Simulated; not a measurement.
MgBr2, CaBr2, SrBr2: one prototype (2H monolayer), with Mg, Ca, Sr on the same site. Each was relaxed with r2SCAN, and the gaps are read on those cells (d direct, i indirect). All cells are spin-unpolarised, without nuclear motion, and some may be hypothetical.

```json
{"compound": "MgBr2", "a (Å)": "3.747", "gap, PBE (eV)": "3.82 d (Γ)", "gap, r2SCAN (eV)": "4.59 d (Γ)", "gap, HSE06 (eV)": "4.94 d (Γ)"}
{"compound": "CaBr2", "a (Å)": "4.077", "gap, PBE (eV)": "4.23 d (M)", "gap, r2SCAN (eV)": "4.68 i (M–K (0.25) → M)", "gap, HSE06 (eV)": "5.47 i (M–K (0.25) → M)"}
{"compound": "SrBr2", "a (Å)": "4.345", "gap, PBE (eV)": "4.44 i (K–Γ (0.60) → M)", "gap, r2SCAN (eV)": "4.86 i (K–Γ (0.59) → M)", "gap, HSE06 (eV)": "5.58 i (K–Γ (0.59) → Γ)"}
```

From MgBr2 to CaBr2, a changes by +0.330 Å and the HSE06 gap by +0.53 eV. From CaBr2 to SrBr2, a changes by +0.268 Å and the HSE06 gap by +0.11 eV.

The runs are scalar-relativistic, without spin-orbit coupling.

Where an edge lies off the special points, it is a point of the mesh or the k point where a search put PBE's edge or least direct gap, reused for the other functionals, whose own edges may lie a little apart; PBE's own value is read along its path and can be a few hundredths of an eV high.

The meshes of the hybrids are coarse, so their gaps aren't converged to the digits shown.

Time and hardware: 15 timed runs behind this (inputs of 3 atoms) needed 6.3 to 53 s of wall time each (median 16 s), on 2 threads of AMD EPYC 7R13 (Zen 3), plus one NVIDIA H100 GPU for 9 of the runs. The hosts were shared with other jobs. The program was a development build.
